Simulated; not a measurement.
The calculation used an electronic-structure code, DFT PBE, scalar-relativistic, plane waves, PAW. All cells share a 420 eV cutoff and Γ-centred k meshes spaced about 0.3 Å⁻¹ or finer (0.25 for metals, 2π included). No spin polarisation.

All energies are static (0 K, no zero-point motion).

Two relaxed structures of Be₃CdTe₄:

A.

```
CELL_PARAMETERS angstrom
-2.95946 2.95946 5.85369
2.95946 -2.95946 5.85369
2.95946 2.95946 -5.85369
ATOMIC_POSITIONS crystal
Be 0.50000 0.50000 0.00000
Be 0.75000 0.25000 0.50000
Be 0.25000 0.75000 0.50000
Cd 0.00000 0.00000 0.00000
Te 0.41003 0.41003 0.54997
Te 0.58997 0.13994 0.00000
Te 0.86006 0.86006 0.45003
Te 0.13994 0.58997 0.00000
```

B.

```
CELL_PARAMETERS angstrom
8.32155 0.00000 0.00000
0.00000 7.17948 0.00000
0.00000 0.00000 6.84584
ATOMIC_POSITIONS crystal
Be 0.75108 0.66261 0.49928
Be 0.24892 0.66261 0.49928
Be 0.50000 0.82032 0.99965
Be 0.00000 0.17968 0.49965
Be 0.25108 0.33739 0.99928
Be 0.74892 0.33739 0.99928
Cd 0.00000 0.83715 0.00515
Cd 0.50000 0.16285 0.50515
Te 0.00000 0.84340 0.41587
Te 0.50000 0.79440 0.36048
Te 0.72719 0.65148 0.86014
Te 0.27281 0.65148 0.86014
Te 0.22719 0.34852 0.36014
Te 0.77281 0.34852 0.36014
Te 0.50000 0.15660 0.91587
Te 0.00000 0.20560 0.86048
```

**Question.** Which form is favoured at zero pressure, and by what margin per atom?

**Answer.** B is lower, by 8 meV/atom. A has Be and Cd ordered on zinc blende sites, space group I-42m (No. 121), 25.6 Å³/atom and a gap of 2.06 eV on its mesh; B has Be and Cd ordered on wurtzite sites, space group Pmn2_1 (No. 31), 25.6 Å³/atom and a gap of 1.80 eV. In A, around Be on a site of symmetry -42m lie 4 Te at 2.46 Å; Cd is surrounded by 4 Te at 2.79 Å; around Te lie 3 Be at 2.46–2.50 Å and 1 Cd at 2.79 Å; 1 more site not described. In B, Be on a site of symmetry 1 has 4 Te at 2.45–2.51 Å; Cd is surrounded by 4 Te at 2.81–2.82 Å; Te on a site of symmetry m has 3 Be at 2.48–2.51 Å and 1 Cd at 2.81 Å; 3 more sites not described. Both come from trial cells of a structure search.

These runs have no spin–orbit coupling, which can matter for Te. Kohn–Sham gaps at this level usually fall short of measured ones. The missing spin–orbit coupling can work the other way here. With atoms moved at random, A and B came back.

Of two of the runs behind this (PBE cell relaxation; inputs of 8 to 16 atoms), the shorter took 4.1 min of wall time and the longer 10 min, on one thread of Intel Xeon at 2.7 GHz. Launch command: `dft run input.yaml --threads 1 --pin off --max-ram 2560MiB --backend cpu --events-out ev --progress --plain --runs-dir out`. The hosts were shared with other jobs. The program was a development build.
